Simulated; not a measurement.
Trial structure of HgSbS, not yet relaxed:

```cif
data_structure
_symmetry_space_group_name_H-M 'P 1'
_symmetry_Int_Tables_number 1
_cell_length_a 3.7139
_cell_length_b 3.7139
_cell_length_c 5.2169
_cell_angle_alpha 90.000
_cell_angle_beta 90.000
_cell_angle_gamma 90.000
_cell_volume 71.96
loop_
_atom_site_label
_atom_site_type_symbol
_atom_site_fract_x
_atom_site_fract_y
_atom_site_fract_z
_atom_site_occupancy
Hg1 Hg 0.50000 0.50000 0.50000 1
Sb1 Sb 0.50000 0.50000 0.00000 1
S1 S 0.00000 0.00000 0.00000 1
```

Level of theory: DFT PBE, scalar-relativistic, plane waves, PAW. Cutoff 420 eV; k points 6×6×4 on the computed 3-atom cell (Γ-centred); Gaussian smearing, width 0.10 eV; no spin polarisation.

The zero of energy is the elements' standard structures at the same level; no fitted shifts are applied. The references include crystalline Hg.

Task: How far from equilibrium is it?

Result: The pressure is 14.1 GPa (the mean over three directions, positive in compression), the largest force is 0.00 eV/Å (symmetry fixes the atoms), and the energy is +0.23 eV/atom against the elements. The shortest distance is 2.61 Å.

Task: Is it a good guess?

Result: A rough one: relaxing gains about 0.24 eV/atom (the start's value is from the coarse mesh, so the gain is rough) in 10 ionic steps and ends at −0.01 eV/atom on the finer mesh. The symmetry stays P4/mmm (No. 123). The volume per atom grows by 24.7 %, from 24.0 to 29.9 Å³. The shortest distance goes from 2.61 Å (Hg–Sb) to 2.76 Å (Sb–S). Conventional cell: a = 3.902 Å, c = 5.893 Å. Around Hg lie 2 Sb at 2.95 Å; around Sb lie 4 S at 2.76 Å and 2 Hg at 2.95 Å; S has 4 Sb at 2.76 Å.

The last run used a 12×12×8 mesh (in the run's order of axes) for its 3-atom cell and Gaussian smearing of 0.10 eV. For metals, differences of a few meV/atom aren't resolved. These runs have no spin–orbit coupling, which can matter for Hg and Sb. An odd number of electrons in the primitive cell allows no gap without spin; a larger cell or a magnetic state could open one. The reference form of S is held partly by dispersion forces, which this level lacks. The relaxation can't lower the symmetry of the start, and the grade says only how near the guess is to its own end. Symmetry constrained the relaxation, so the result can be a saddle point. Another cell of HgSbS relaxed alike, in Pmm2, lies 17 meV/atom lower, so this cell isn't the stable form at this level.

Wall time of the runs, where recorded: PBE single point (3 atoms), 2.3 s; PBE cell relaxation (3 runs, 3 to 6 atoms), 17 s to 12 min each. They ran on one thread of Arm Neoverse V2. Launch command: `dft run input.yaml --threads 1 --pin off --max-ram 2560MiB --backend cpu --events-out ev --progress --plain --runs-dir out`. This isn't a like-for-like benchmark. The hosts were shared, so the times are rough. The program was a development build.
